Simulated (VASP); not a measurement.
# The (1 1 1) face of TiPt3: relaxation and electronic structure

Wanted: how the (1 1 1) face of TiPt3 relaxes, and what it costs to take an electron out. The start is a cell from a database of measured crystal structures.

Main program and level: VASP 6.6.1; PBE with D2; plane waves and PAW (Pt, Ti), in the first sound run; inputs show where later runs differ.

The database entry behind the starting cell is an old determination (1943), so it need not match the best structure at ambient conditions.

## 1. The starting structure

It takes space group Pm-3m (No. 221, cubic). The conventional cell has a = 3.897 Å, b = 3.897 Å, c = 3.897 Å, α = 90.00°, β = 90.00°, γ = 90.00°. Nearest to Pt lie 8 Pt at 2.76 Å and 4 Ti at 2.76 Å. Nearest to Ti lie 12 Pt at 2.76 Å. Farther neighbours are not listed.

Coordinates:

```cif
data_structure
_symmetry_space_group_name_H-M 'P 1'
_symmetry_Int_Tables_number 1
_cell_length_a 3.8970
_cell_length_b 3.8970
_cell_length_c 3.8970
_cell_angle_alpha 90.000
_cell_angle_beta 90.000
_cell_angle_gamma 90.000
_cell_volume 59.18
loop_
_atom_site_label
_atom_site_type_symbol
_atom_site_fract_x
_atom_site_fract_y
_atom_site_fract_z
_atom_site_occupancy
Pt1 Pt 0.50000 0.50000 0.00000 1
Pt2 Pt 0.50000 0.00000 0.50000 1
Pt3 Pt 0.00000 0.50000 0.50000 1
Ti4 Ti 0.00000 0.00000 0.00000 1
```

## 2. The bulk reference

The surface energy counts from the bulk crystal, run with the slab's cutoff and functional on a dense mesh.

File INCAR:

```
SYSTEM = TiPt3
PREC = Normal
ENCUT = 300
EDIFF = 1E-05
NELM = 120
ISMEAR = 0
SIGMA = 0.2
LREAL = Auto
ALGO = Fast
GGA = PE
IVDW = 10
NBANDS = 23
LASPH = .TRUE.
LORBIT = 11
LWAVE = .FALSE.
LCHARG = .FALSE.
KPAR = 4
```

File POSCAR:

```
TiPt3
1.0
    3.8970000000      0.0000000000      0.0000000000
    0.0000000000      3.8970000000      0.0000000000
    0.0000000000      0.0000000000      3.8970000000
Pt Ti
3 1
Direct
    0.5000000000      0.5000000000      0.0000000000
    0.5000000000      0.0000000000      0.5000000000
    0.0000000000      0.5000000000      0.5000000000
    0.0000000000      0.0000000000      0.0000000000
```

File KPOINTS:

```
Automatic mesh
0
Gamma
9 9 9
0 0 0
```

Potentials, in the order of the species: Pt and Ti (PBE family, release 64).

The run is started by

```
$ mpirun -np 4 vasp_std
```

The log of the run:

```text
[banner, memory and clock lines left out]
running    4 mpi-ranks, on    1 nodes
 distrk:  each k-point on    1 cores,    4 groups
 distr:  one band on    1 cores,    1 groups

 POSCAR found type information on POSCAR PtTi
 POSCAR found :  2 types and       4 ions
|                                                                             |
|               ----> ADVICE to this user running VASP <----                  |
|                                                                             |
|     You have a (more or less) 'small supercell' and for smaller cells       |
|     it is recommended to use the reciprocal-space projection scheme!        |
|     The real-space optimization is not efficient for small cells and it     |
|     is also less accurate ...                                               |
|     Therefore, set LREAL=.FALSE. in the INCAR file.                         |
|                                                                             |

 LDA part: xc-table for (Slater+PW92), standard interpolation
 POSCAR, INCAR and KPOINTS ok, starting setup
 FFT: planning ... GRIDC
 FFT: planning ... GRID_SOFT
 FFT: planning ... GRID
 WAVECAR not read
 entering main loop
       N       E                     dE             d eps       ncg     rms          rms(c)
DAV:   1     0.152750343927E+03    0.15275E+03   -0.11445E+04  1706   0.928E+02
DAV:   2    -0.229812755841E+02   -0.17573E+03   -0.15948E+03  1850   0.232E+02
DAV:   3    -0.322871849579E+02   -0.93059E+01   -0.88006E+01  1966   0.556E+01
DAV:   4    -0.324646384577E+02   -0.17745E+00   -0.17719E+00  1792   0.794E+00
DAV:   5    -0.324681956820E+02   -0.35572E-02   -0.35566E-02  1873   0.118E+00    0.245E+01
RMM:   6    -0.304942116070E+02    0.19740E+01   -0.82154E+00  1670   0.195E+01    0.119E+01
RMM:   7    -0.304719766736E+02    0.22235E-01   -0.36523E+00  1610   0.126E+01    0.114E+01
RMM:   8    -0.294704447483E+02    0.10015E+01   -0.12263E+00  1638   0.798E+00    0.388E+00
RMM:   9    -0.295358857844E+02   -0.65441E-01   -0.10200E+00  1802   0.396E+00    0.404E+00
RMM:  10    -0.293709680234E+02    0.16492E+00   -0.16364E-01  1641   0.254E+00    0.375E-01
RMM:  11    -0.293799007589E+02   -0.89327E-02   -0.27857E-02  1828   0.683E-01    0.768E-01
RMM:  12    -0.293732272719E+02    0.66735E-02   -0.81923E-03  1737   0.474E-01    0.238E-01
RMM:  13    -0.293728796118E+02    0.34766E-03   -0.17527E-03  1727   0.197E-01    0.552E-02
RMM:  14    -0.293728951170E+02   -0.15505E-04   -0.24119E-04  1689   0.867E-02    0.471E-02
RMM:  15    -0.293728914786E+02    0.36384E-05   -0.71230E-05  1460   0.368E-02
   1 F= -.34700558E+02 E0= -.34683877E+02  d E =-.333611E-01
```

The job ended after 5.4 s (4 MPI ranks of Intel Xeon 6975P-C (Granite Rapids), shared host; peak memory 0.49 GiB; 18 s of CPU time).

Lines that name or quote the potential files are left out of all logs, and their timing lines are given in words.

Parts of OUTCAR (step 2):

```text
ion  position               nearest neighbor table
   1  0.500  0.500  0.000-   2 2.76   3 2.76   4 2.76   2 2.76   3 2.76   2 2.76   4 2.76   2 2.76
                             3 2.76   4 2.76   3 2.76   4 2.76
   2  0.500  0.000  0.500-   1 2.76   3 2.76   4 2.76   1 2.76   4 2.76   1 2.76   3 2.76   1 2.76
                             3 2.76   4 2.76   4 2.76   3 2.76
   3  0.000  0.500  0.500-   1 2.76   2 2.76   4 2.76   1 2.76   4 2.76   2 2.76   4 2.76   4 2.76
                             1 2.76   2 2.76   1 2.76   2 2.76
   4  0.000  0.000  0.000-   1 2.76   2 2.76   3 2.76   2 2.76   3 2.76   1 2.76   3 2.76   3 2.76
                             1 2.76   2 2.76   2 2.76   1 2.76

  LATTYP: Found a simple cubic cell.
 ALAT       =     3.8970000000

 Subroutine GETGRP returns: Found 48 space group operations
 (whereof 48 operations were pure point group operations)

The static configuration has the point symmetry O_h .

 Found     35 irreducible k-points:

   k-points           NKPTS =     35   k-points in BZ     NKDIM =     35   number of bands    NBANDS=     23

   dimension x,y,z NGX =    18 NGY =   18 NGZ =   18
   dimension x,y,z NGXF=    36 NGYF=   36 NGZF=   36

   ENCUT  =  300.0 eV  22.05 Ry    4.70 a.u.   5.50  5.50  5.50*2*pi/ulx,y,z

   NELECT =      34.0000    total number of electrons

 k-points in reciprocal lattice and weights: Automatic mesh
   0.00000000  0.00000000  0.00000000       0.001
   0.11111111  0.00000000  0.00000000       0.008
   0.22222222  0.00000000  0.00000000       0.008
   0.33333333  0.00000000  0.00000000       0.008
   0.44444444  0.00000000  0.00000000       0.008
   0.11111111  0.11111111  0.00000000       0.016
   0.22222222  0.11111111  0.00000000       0.033
   0.33333333  0.11111111  0.00000000       0.033
   0.44444444  0.11111111  0.00000000       0.033
[...]
0.44444444  0.44444444  0.33333333       0.033
   0.44444444  0.44444444  0.44444444       0.011

 average (electrostatic) potential at core
       1 -64.4204       2 -64.4204       3 -64.4204       4 -20.8074

 E-fermi :  10.2623

 k-point     1 :       0.0000    0.0000    0.0000
  band No.  band energies     occupation
    ...
     12       8.6103      2.00000
     13       9.7737      1.99945
     14      10.3440      0.56322
     15      10.3440      0.56322
     16      10.3440      0.56322
     17      11.6462      0.00000
     18      11.6462      0.00000
     19      11.8604      0.00000
     20      11.8604      0.00000
     21      11.8604      0.00000
    ...

 k-point     2 :       0.1111    0.0000    0.0000
  band No.  band energies     occupation
    ...
     12       8.6322      2.00000
     13       9.6241      1.99999
     14       9.6457      1.99999
     15       9.6457      1.99999
     16      10.3445      0.56112
     17      10.9514      0.00000
     18      11.5272      0.00000
     19      11.5273      0.00000
     20      11.5695      0.00000
     21      11.7093      0.00000
    ...

 k-point     3 :       0.2222    0.0000    0.0000
  band No.  band energies     occupation
    ...
     13       8.5276      2.00000
     14       8.6700      2.00000
     15       9.1974      2.00000
     16       9.4452      2.00000
     17      10.3458      0.55480
     18      11.0302      0.00000
     19      11.0303      0.00000
     20      11.3802      0.00000
     21      11.3903      0.00000
     22      12.2494      0.00000
    ...

  Number of pair interactions contributing to vdW energy:   88520

  Edisp (eV):   -5.32767

  Total      -4.17488    -4.17488    -4.17488     0.00000     0.00000    -0.00000
  in kB    -113.02204  -113.02204  -113.02204     0.00000     0.00000    -0.00000
  external pressure =     -113.02 kB  Pullay stress =        0.00 kB

  energy-cutoff  :      300.00
  volume of cell :       59.18
      direct lattice vectors                 reciprocal lattice vectors
     3.897000000  0.000000000  0.000000000     0.256607647  0.000000000  0.000000000
     0.000000000  3.897000000  0.000000000     0.000000000  0.256607647  0.000000000
     0.000000000  0.000000000  3.897000000     0.000000000  0.000000000  0.256607647

 POSITION                                       TOTAL-FORCE (eV/Angst)
 -----------------------------------------------------------------------------------
      1.94850      1.94850      0.00000         0.000000      0.000000      0.000000
      1.94850      0.00000      1.94850         0.000000      0.000000      0.000000
      0.00000      1.94850      1.94850         0.000000      0.000000      0.000000
      0.00000      0.00000      0.00000         0.000000      0.000000      0.000000
 -----------------------------------------------------------------------------------
    total drift:                                0.000000      0.000000      0.000000

  FREE ENERGIE OF THE ION-ELECTRON SYSTEM (eV)
  ---------------------------------------------------
  free  energy   TOTEN  =       -34.7005577798 eV

  energy  without entropy=      -34.6671966650  energy(sigma->0) =      -34.68387722

 total charge
# of ion       s       p       d       tot
------------------------------------------
    1        0.703   0.679   8.058   9.440
    2        0.703   0.679   8.058   9.440
    3        0.703   0.679   8.058   9.440
    4        0.498   0.700   2.400   3.598
--------------------------------------------------
tot          2.608   2.736  26.574  31.919

[... 3 further parts left out ...]
```

Dispersion corrections of this kind ignore metallic screening and tend to overbind metals. The data set Ti keeps the semicore shell frozen, which is cheaper and a little less accurate.

This step gave:

```
electronic cycles                               : 15
electrons                                       : 34
free energy (TOTEN)                             : -34.70 eV
energy at zero smearing                         : -34.68 eV
Fermi energy                                    : 10.26 eV
labelled metallic, from the levels on this mesh : yes
```

Energy at zero smearing: -34.68388 eV.

[end of part 1 of 4]

[Lines on the potential files, build, host, timing and source positions are cut from VASP's logs without a mark.]

[Logs are printed without paths, hosts, clocks, repeated set-up lines and the standing remarks that a program may print on its own settings, such as how far it seeks lower states.]

[Hosts, paths, dates, database ids (printed as entryN), source tags and the programs' standing remarks are cut or masked in the printed files.]

[In band tables of VASP the shares of atoms and orbitals are scaled to a sum of 1 inside the atoms' spheres.]

[Runs that stopped without an error message from VASP are left out.]
